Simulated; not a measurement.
Two states of Cr3Cl8

```xyz
11
Lattice="6.5342 0.0937 0.1473 0.0843 5.9941 0.0499 0.1549 0.0583 7.0217" Properties=species:S:1:pos:R:3 pbc="T T T"
Cr    0.1559    0.1114    0.1860
Cr    6.5186    0.2105    3.6720
Cr    3.2066    3.0558    1.9691
Cl    2.3737    1.6136    0.1440
Cl    2.3981    1.5938    3.5938
Cl    4.3117    4.5177    0.2851
Cl    4.2332    4.6158    3.8289
Cl    5.7777    1.6337    1.9226
Cl    5.7600    1.6630    5.2865
Cl    0.8636    4.7835    1.9783
Cl    0.9155    4.6128    5.1719
```

Level: PBE; 420 eV; 3×3×3 (shifted by 0, 0.5, 0.5 steps) mesh; cold occupations (width 0.0802 eV); the program, fixed geometry. The cell carries a charge of -1 e on a uniform background.

State A: Cr1 up, Cr2 down, Cr3 up (collinear spin). State B: Cr1 up, Cr2 up, Cr3 up (collinear spin).

Compare the two self-consistent states.

State B is lower by 5.4 meV an atom at zero smearing. So small a gap isn't resolved on this mesh where a state is a metal.

| state | free energy (meV/atom) | largest moment in a small sphere (μB) | net moment (μB/cell) | gap on mesh (eV) | pressure (GPa) | largest force (eV/Å) |
| --- | --- | --- | --- | --- | --- | --- |
| A | 5.0 | 3.23 | 4.09 | metal | n/a | 1.83 |
| B | 0.0 | 3.24 | 11.00 | 0.04 (under the smearing) | n/a | 2.07 |

Origin: a cell with a point defect, so it need not be a known compound. Caveats: semilocal functionals often miss the gap of such magnets; the k mesh is coarse if the cell is a metal; atoms or cell far from equilibrium; charged cell with a uniform background.

Timing: of two timed runs behind this (inputs of 11 atoms), the shorter took 2 min of wall time and the longer 4.2 min, on 2 threads (processor not recorded). The program was a development build.
